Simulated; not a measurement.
## Structure optimisation: copper, simple cubic

Theory: DFT, revPBE, plane waves (420 eV) with PAW, scalar-relativistic. The PAW files were generated under PBE, with cores re-solved for the functional.

k-point mesh 13×13×13, Fermi-Dirac smearing 0.1 eV, no spin polarisation. Cell and atoms relax.

Starting structure:

```yaml
crystal:
  lattice:
    - [2.3364585681, 0.0, 0.0]
    - [0.0, 2.3364585681, 0.0]
    - [0.0, 0.0, 2.3364585681]
  atoms:
    - { symbol: Cu, position: [0.0, 0.0, 0.0] }
hamiltonian:
  xc: revpbe
  pseudopotentials:
    kind: paw
    paw:
      Cu: "pseudopotentials/Cu.paw"
basis:
  ecutwfc: 420
  fft_grid_basis: typed
kpoints:
  mp_grid: { grid: [13, 13, 13], shift: [0, 0, 0] }
magnetization:
  spin_polarized: false
scf:
  occupations: { method: fermi_dirac, width: 0.1 }
relax:
  max_steps: 60
  f_tol: 0.01
  cell: {}
```

Problem. What cell does the relaxation end in?

Solution. Pm-3m with a = 2.430 Å; 14.35 Å³ per atom against 12.75 at the start (12.5 %).

Problem. How much energy does the relaxation gain?

Solution. 64.1 meV per atom.

Path of the relaxation (the plane waves are chosen anew near the end, which can shift the energy a little):

```
step  E − E(final) (meV/atom)  V (Å³/atom)  P (GPa)  max force (eV/Å)
   0                    64.13       12.755    14.53             0.000
   1                    20.96       13.400     7.49             0.000
   2                     1.48       14.161     1.27             0.000
   3                     0.90       14.362    -0.09             0.000
   4                     0.89       14.349     0.00             0.000
   5                     0.00       14.349    -0.02             0.000
```

Time and hardware: the revPBE relaxation behind this took 3.1 s on 2 threads (processor not recorded). The program was a development build.
